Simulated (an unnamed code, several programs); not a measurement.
TiO2 built on the fluorite prototype, relaxed with r2SCAN in the unnamed code (plane waves, PAW): the symmetry is Fm-3m (No. 225, cubic); a = 4.794 Å in the conventional setting, 9.18 Å³ an atom. Around Ti lie 8 O at 2.08 Å; around O lie 4 Ti at 2.08 Å. The cell was then scaled with its shape and fractional coordinates held. The cell comes from a prototype generator: it can be a known phase or a hypothetical one. Spin polarisation is off.

| V (Å³/atom) | E (meV/atom) |
| --- | --- |
| 8.629 | 31.73 |
| 8.904 | 7.52 |
| 9.179 | 0.00 |
| 9.730 | 25.65 |

Q: Pass a cubic E = c₀ + c₁u + c₂u² + c₃u³, with u = V − 9.111 Å³, through these points.

A: c₀ = 0.43, c₁ = -13.011, c₂ = 98.568, c₃ = -18.9675 (meV and Å³).

Q: Where is the minimum, and what bulk modulus follows?

A: dE/du = 0 at u = +0.067, so V₀ = 9.18 Å³. B = V₀ d²E/dV² = 9.18 × (2c₂ + 6c₃u) = 9.18 × 189.477 = 1739 meV/Å³, and 1 meV/Å³ is 0.16022 GPa: 279 GPa. A third-order Birch-Murnaghan fit to all five points gives 9.18 Å³ and 276 GPa.

Q: Predict the energy and the pressure at the withheld volume, 9.455 Å³.

A: With u = +0.344: E ≈ 6.85 meV and P = −dE/dV ≈ -7.70 GPa. The run gives 6.73 meV and, from its stress, -7.65 GPa.

Run times: 5 of the runs behind this (r2SCAN single point; inputs of 3 atoms) took 1.1 to 1.4 s of wall time each (median 1.3 s), on 2 threads of Arm Neoverse V2. Launch command: `dft run input.yaml --threads 2 --pin off --max-ram 2764MiB --backend cpu --events-out ev --progress --plain --runs-dir out`. The hosts were shared, and the unnamed code was a development build.
